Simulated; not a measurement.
Input

```yaml
crystal:
  lattice:
    - [-3.0489549334, 3.0489549334, 3.0489549334]
    - [3.0489549334, -3.0489549334, 3.0489549334]
    - [3.0489549334, 3.0489549334, -3.0489549334]
  atoms:
    - { symbol: Cs, position: [0.0, 0.0, 0.0] }
hamiltonian:
  xc: r2scan
  pseudopotentials:
    kind: paw
    paw:
      Cs: "pseudopotentials/Cs.paw"
basis:
  ecutwfc: 500
  fft_grid_basis: typed
kpoints:
  mp_grid: { grid: [12, 12, 12], shift: [0, 0, 0] }
magnetization:
  spin_polarized: false
scf:
  occupations: { method: fermi_dirac, width: 0.1 }
output:
  stress: true
```

Terminal output

```
Engine: dft, x86_64-unknown-linux-gnu
Pseudopotentials: kind: paw
Pseudopotential: Cs, paw, valence charge 9, recommended cutoff 500 eV (meta_gga) 
Functional definition: r2SCAN
  parameter k0 = 0.174
  parameter k1 = 0.065
  parameter a1 = 4.9479
  exchange = r2scan_x(k0 = k0, k1 = k1, a1 = a1)
  correlation = r2scan_c
Crystal: 1 atoms, lattice volume = 113.374 Å³
Basis set: ecut = 500 eV, 2899 PW (Γ), exchange–correlation on 160×160×160 points (64 copies of the dense FFT grid, shifted against one another)
Bands: 9, of which v1, the nominal top of the filled ones, is band 5 counted from 1 (4 counted from 0)
Symmetry: 48 space group operations
Space group: Im-3m (ITA 229), of the structure as read, at distance tolerance 4.8e-5 Å
k-points: 72 of 1728
Non-local potential: Cs, projectors of the file, l = 0: 3, l = 1: 2, l = 2: 2, l = 3: 2
PAW form: soft (Blöchl's): semilocal exchange-correlation on the pseudo side does not see the compensation charge
PAW frozen core: Cs, regenerated for the run's functional (the file was generated under x = pbe(κ = 0.804, μ = 0.2195149727645171), c = pbe(β = 0.06672455060314922))
PAW one-centre angular grid: Cs, 302 points (default); XC on 160 Gauss nodes
Initial density: superposition of atomic densities (neutral atoms: chi_scale 0, normalization atom), corrected by the library's trained network
Initial wavefunctions: pseudopotential atomic-orbital guess
Functional: x = r2scan, c = r2scan; τ floored in thin density (d = 2e-4 eV/Å³)
SCF iter   1: F=—  HF=-5685.937618 eV  |F-HF|=—  |Δ(HF+E_count)|=         —  Δρ=2.09e-3  dr2=4.84e-3  dr2_τ=1.55e-4  ethr=1.77e-3  ⟨swp⟩=6.1  Hψ=5490  notcnv=0
SCF iter   2: F=—  HF=-5685.938167 eV  |F-HF|=—  |Δ(HF+E_count)|=   5.49e-4  Δρ=1.09e-3  dr2=1.28e-3  dr2_τ=8.34e-5  ethr=5.38e-5  ⟨swp⟩=2.1  Hψ=1863  notcnv=0
SCF iter   3: F=—  HF=-5685.938588 eV  |F-HF|=—  |Δ(HF+E_count)|=   4.22e-4  Δρ=2.00e-4  dr2=7.69e-5  dr2_τ=6.91e-6  ethr=1.43e-5  ⟨swp⟩=2.0  Hψ=1137  notcnv=0
SCF iter   4: F=—  HF=-5685.938664 eV  |F-HF|=—  |Δ(HF+E_count)|=   7.55e-5  Δρ=5.80e-5  dr2=9.29e-6  dr2_τ=2.48e-7  ethr=8.55e-7  ⟨swp⟩=2.0  Hψ=976  notcnv=0
SCF iter   5: F=—  HF=-5685.938674 eV  |F-HF|=—  |Δ(HF+E_count)|=   1.00e-5  Δρ=7.96e-6  dr2=2.13e-7  dr2_τ=3.50e-9  ethr=1.03e-7  ⟨swp⟩=2.0  Hψ=925  notcnv=0
SCF iter   6: F=-5685.938674 eV  HF=-5685.938674 eV  |F-HF|=1.10e-8  |Δ(HF+E_count)|=   1.20e-7  Δρ=1.83e-6  dr2=3.31e-9  dr2_τ=1.93e-10  ethr=1.11e-9  ⟨swp⟩=4.6  Hψ=2013  notcnv=0
SCF 1 converged in 6 iterations: F = -5685.938674 eV  dr2 = 3.31e-9
SCF converged after 6 iterations
Free energy (F): -5685.938674 eV
Harris-Foulkes:  -5685.938674 eV  (|F-HF|=1.10e-8)
Internal energy: -5685.899714 eV  (E = F + TS)
E sigma→0 (E₀):  -5685.919194 eV
Entropy (-TS):   -0.038960 eV (-38.960 meV/atom)
Fermi energy:    2.383500 eV
--- Per-component energies (eV) ---
  E_band       = -96.039201
  E_kinetic    = 140.932039
  E_local      = -390.181325  (includes V_loc(G=0)·N_el)
  E_nonlocal   = 29.295576
  E_hartree    = 136.312663
  E_xc         = -160.947168
  E_vxc        = -135.681265  (∫ρ·V_xc dr)
  E_paw        = -5093.316107  (= ΣΔE_a)
  E_vpaw       = -19.807294  (= ΣTr[D̂ρ^β])
  E_aug_tail   = -0.000000  (compensation charges beyond the density's cutoff)
  E_vtau       = 6.777464  (kinetic-family band-sum trace: ∫τ·v_τ [+ j·A + Jᵃ·Aᵃ] dr)
  E_ewald      = -348.045272
  E_core_change = 0.049879  (= ΣΔE_core)
  E_smearing   = -0.038960  (= −TS)
  E_closure    = 0.000000  (closes the sum)
  Σ components = -5685.938674   (vs F -5685.938674, Δ=0.00e0)
--- Stress (GPa, compression-positive) ---
        0.175595       0.000000      -0.000000
       -0.000000       0.175595      -0.000000
        0.000000      -0.000000       0.175595
  P = ⅓ Tr σ = 0.1756 GPa (1.756 kbar)
```

Run time: the r2SCAN equation of state behind this took 12 s on one thread (processor not recorded). The program was a development build.
